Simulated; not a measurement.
# Competing defect configurations in cubic perovskite BaTiO3, charge 0

Calculated with an electronic-structure code (density functional theory, PAW, plane waves); no spin–orbit coupling unless a column names it. Supercell Ba6Cd2Ti8O24, charge 0, a = 7.940 Å, b = 7.940 Å, c = 7.940 Å, α = 90.00°, β = 90.00°, γ = 90.00°, the single k point (¼, ¼, ¼) without its symmetry partners. All starts hold the same atoms, so total energies compare directly. Each was relaxed with PBEsol in a fixed cell; other functionals are single points on PBEsol atoms.

Starts (places in fractions of the cell):
- start 1: Cd started on a Ba site and Cd started on a Ba site, 5.61 Å apart on the ideal sites at (0.500, 0.500, 0.500; 0.000, 0.000, 0.500)
- start 2: Cd started on a Ba site and Cd started on a Ba site, 6.88 Å apart on the ideal sites at (0.500, 0.500, 0.500; 0.000, 0.000, 0.000)
- start 3: Cd started on a Ba site and Cd started on a Ba site, 3.97 Å apart on the ideal sites at (0.500, 0.500, 0.500; 0.000, 0.500, 0.500)

**Question.** Which start is likely to end lowest, and by about how much?

**Answer.** PBEsol: start 3, by 0.03 eV over the next; r²SCAN: start 3, by 0.07 eV over the next.

```
  start  PBEsol energy above the lowest (eV)  r²SCAN energy above the lowest (eV)  moment (μB; PBEsol, r²SCAN)    nearest atoms at the end (Å)
start 1                                 0.03                                 0.07                  0 (no spin)  O 2.34, O 2.36, O 2.37, O 2.42
start 2                                 0.08                                 0.11                  0 (no spin)  O 2.32, O 2.33, O 2.48, O 2.48
start 3                                 0.00                                 0.00                  0 (no spin)  O 2.31, O 2.31, O 2.43, O 2.44
```

The functionals agree on the lowest. By r²SCAN the Boltzmann weight of the second against the lowest is about 0.5 at 1000 K, before site counts and vibrations. In start 3 the two lie half a cell apart, so each meets a partner on both sides. By r²SCAN, against the pair started farthest apart (start 2), the nearest (start 3) lies 0.11 eV lower; the far pair isn't yet free of its partner and images.

Nearest atoms count from the first placed atom, else from the first vacant site. Each end is a point of small forces, not tested as a minimum, and a lower structure may exist that no start reached. The ideal cubic host may itself distort, and open points of one kind can be equal by symmetry.

Wall times with 40 atoms in the input: r2SCAN single point (3 runs), 7.4 to 12 s each; PBEsol relaxation (3 runs), 22 to 36 s each. They ran on 8 threads of various Intel Xeon processors. Launch command: `dft run in.yaml --threads 8 --pin off --max-ram 13300MiB --runs-dir r --events-out ev --progress --plain`. Each time covers all that its run computed. The machines were shared with other jobs. The program was a development build.
